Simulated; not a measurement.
AsP: the change of pressure with volume scale

All results are calculated. Periodic Kohn-Sham DFT of a crystal at fixed atoms, scaled to volume_scale times the given cell; pressure positive in compression, energy less spherical unpolarised free atoms, largest_vzz the field gradient of largest size among the nuclei.

The cell before it is scaled or strained (space group F-43m, No. 216):
```
cell vectors (Å)
   0.0000     2.9222     2.9222
   2.9222     0.0000     2.9222
   2.9222     2.9222     0.0000
atoms (fractions of the cell vectors)
As  0.00000  0.00000  0.00000
P   0.25000  0.25000  0.25000
```

Settings of every row: method frozen-core PAW; functional PBE; relativity scalar; k mesh 12x12x12; filling fermi-dirac; smearing width 0.05 eV; wave cutoff 420 eV; paw set soft_2.

Atom start moment: 0 on all atoms.

Limits: the cell comes from a prototype or a list of computed structures and needn't be the stable phase.

| row | volume scale | V (Å³/atom) | pressure (GPa) |
| --- | --- | --- | --- |
| 1 | 0.95 | 23.706 | 2.782 |
| 2 | 0.975 | 24.33 | 1.307 |
| 3 | 1 | 24.954 | ? |
| 4 | 1.025 | 25.577 | -1.114 |
| 5 | 1.05 | 26.201 | -2.101 |

Question: what pressure should row 3 give?

Worked fit of pressure. Take u = (V_r/V)^(2/3) − 1 with V_r = 24.953 Å³ an atom, which is twice the finite (Eulerian) strain; such expansions in the strain, on which the Birch-Murnaghan equation of state is built, carry the rest volume and the bulk modulus. The shown rows have u = 0.03477, 0.017, -0.01633, -0.03201. Least squares give pressure = 0.0164 + 72.554 × u + 200.55 × u² GPa; a straight line predicts inner rows, each left out in turn, worse (root mean square 0.13 against 0.0022 GPa). The rows lie off it by 0.000, -0.001, 0.001, 0.000. The pressure vanishes at u = -0.0002, or V = 24.96 Å³ an atom, and there the bulk modulus at fixed shape and fractions is B = −V dP/dV = (2/3)(1 + u) dP/du = 48.3 GPa. The withheld row has u = -3e-05, so the fit gives 0.0164 + 72.554 × (-3e-05) + 200.55 × (-3e-05)² = 0.014 GPa.

The calculation gave 0.012 GPa. The fit lies 0.002 GPa (17 % of the value, 0.041 % of the column's range) above it; its largest miss of a shown row is 0.001 GPa.

Timing: 5 timed runs behind this (inputs of 2 atoms) took 5.9 to 28 s of wall time each (median 6.4 s), on one thread (processor not recorded). The program was a development build.
